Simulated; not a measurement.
input.yaml

```yaml
crystal:
  lattice:
    - [2.5116607023, 0.0, 0.0]
    - [-1.2558303511, 2.1751619739, 0.0]
    - [0.0, 0.0, 4.1802287603]
  atoms:
    - { symbol: C, position: [0.3333333333, 0.6666666667, 0.0627282291] }
    - { symbol: C, position: [0.6666666667, 0.3333333333, 0.5627282291] }
    - { symbol: C, position: [0.3333333333, 0.6666666667, 0.4372717709] }
    - { symbol: C, position: [0.6666666667, 0.3333333333, 0.9372717709] }
hamiltonian:
  xc: pbe
  pseudopotentials:
    kind: paw
    paw:
      C: "pseudopotentials/C.paw"
basis:
  ecutwfc: 420
  fft_grid_basis: typed
kpoints:
  mp_grid: { grid: [13, 13, 7], shift: [0, 0, 0] }
magnetization:
  spin_polarized: false
scf:
  occupations: { method: fermi_dirac, width: 0.05 }
```

Terminal output

```
Engine: dft, x86_64-unknown-linux-gnu
Pseudopotentials: kind: paw
Pseudopotential: C, paw, valence charge 4, recommended cutoff 420 eV (normal) 
Functional definition: PBE
  parameter kappa = 0.804
  parameter beta = 0.06672455060314922
  exchange = pbe_x(kappa = kappa, mu = beta*pi^2/3)
  correlation = pbe_c(beta = beta)
Crystal: 4 atoms, lattice volume = 22.838 Å³
Basis set: ecut = 420 eV, 427 PW (Γ)
Bands: 12, of which v1, the nominal top of the filled ones, is band 8 counted from 1 (7 counted from 0)
Symmetry: 24 space group operations
Space group: P63/mmc (ITA 194), of the structure as read, at distance tolerance 2.8e-5 Å
k-points: 84 of 1183
Non-local potential: C, projectors of the file, l = 0: 2, l = 1: 2, l = 2: 1
PAW form: soft (Blöchl's): semilocal exchange-correlation on the pseudo side does not see the compensation charge
PAW one-centre angular grid: C, 110 points (default); XC on 64 Gauss nodes
Initial density: superposition of atomic densities (neutral atoms: chi_scale 0, normalization atom), corrected by the library's trained network
Initial wavefunctions: pseudopotential atomic-orbital guess
Functional: x = pbe(κ = 0.804, μ = 0.2195149727645171), c = pbe(β = 0.06672455060314922)
SCF iter   1: F=—  HF=-1003.133702 eV  |F-HF|=—  |Δ(HF+E_count)|=         —  Δρ=3.83e-3  dr2=1.60e-3  ethr=1.77e-3  ⟨swp⟩=5.8  Hψ=5965  notcnv=0
SCF iter   2: F=—  HF=-1003.133319 eV  |F-HF|=—  |Δ(HF+E_count)|=   3.83e-4  Δρ=1.69e-3  dr2=2.44e-4  ethr=1.00e-5  ⟨swp⟩=1.9  Hψ=2075  notcnv=0
SCF iter   3: F=—  HF=-1003.133381 eV  |F-HF|=—  |Δ(HF+E_count)|=   6.15e-5  Δρ=2.39e-4  dr2=3.13e-6  ethr=1.52e-6  ⟨swp⟩=2.5  Hψ=1681  notcnv=0
SCF iter   4: F=—  HF=-1003.133384 eV  |F-HF|=—  |Δ(HF+E_count)|=   3.30e-6  Δρ=2.05e-5  dr2=8.32e-8  ethr=1.96e-8  ⟨swp⟩=2.6  Hψ=1658  notcnv=0
iter 5 did not close the SCF: its close was put off for the readings that it lacked (scf_convergence_deferred on its scf_iter line)
SCF iter   5: F=-1003.133384 eV  HF=-1003.133384 eV  |F-HF|=7.38e-11  |Δ(HF+E_count)|=   2.46e-8  Δρ=4.68e-6  dr2=3.76e-9  ethr=5.20e-10  ⟨swp⟩=2.4  Hψ=1691  notcnv=0
SCF iter   6: F=-1003.133384 eV  HF=-1003.133384 eV  |F-HF|=9.78e-12  |Δ(HF+E_count)|=  5.52e-10  Δρ=5.63e-7  dr2=3.90e-11  ethr=2.35e-11  ⟨swp⟩=1.0  Hψ=2977  notcnv=0
SCF 1 converged in 6 iterations: F = -1003.133384 eV  dr2 = 3.90e-11
SCF converged after 6 iterations
Free energy (F): -1003.133384 eV
Harris-Foulkes:  -1003.133384 eV  (|F-HF|=9.78e-12)
Internal energy: -1003.133384 eV  (E = F + TS)
E sigma→0 (E₀):  -1003.133384 eV
Fermi energy:    15.194838 eV
--- Per-component energies (eV) ---
  E_band       = 68.180165
  E_kinetic    = 368.240348
  E_local      = -247.588349  (includes V_loc(G=0)·N_el)
  E_nonlocal   = 106.560105
  E_hartree    = 54.589476
  E_xc         = -194.677788
  E_vxc        = -241.673503  (∫ρ·V_xc dr)
  E_paw        = -396.796529  (= ΣΔE_a)
  E_vpaw       = -26.537478  (= ΣTr[D̂ρ^β])
  E_aug_tail   = 0.000034  (compensation charges beyond the density's cutoff)
  E_ewald      = -693.460681
  E_smearing   = -0.000000  (= −TS)
  E_closure    = -0.000000  (closes the sum)
  Σ components = -1003.133384   (vs F -1003.133384, Δ=0.00e0)
```

Launched by

```sh
dft run input.yaml --threads 1 --pin off --max-ram 3584MiB --backend cpu --events-out ev --progress --plain --runs-dir out
```

On 1 thread of Intel(R) Xeon(R) Platinum 8259CL CPU @ 2.50GHz (Skylake/Cascade Lake) (shared host) this took about 1.8 s of wall time and 1.8 s of CPU time.
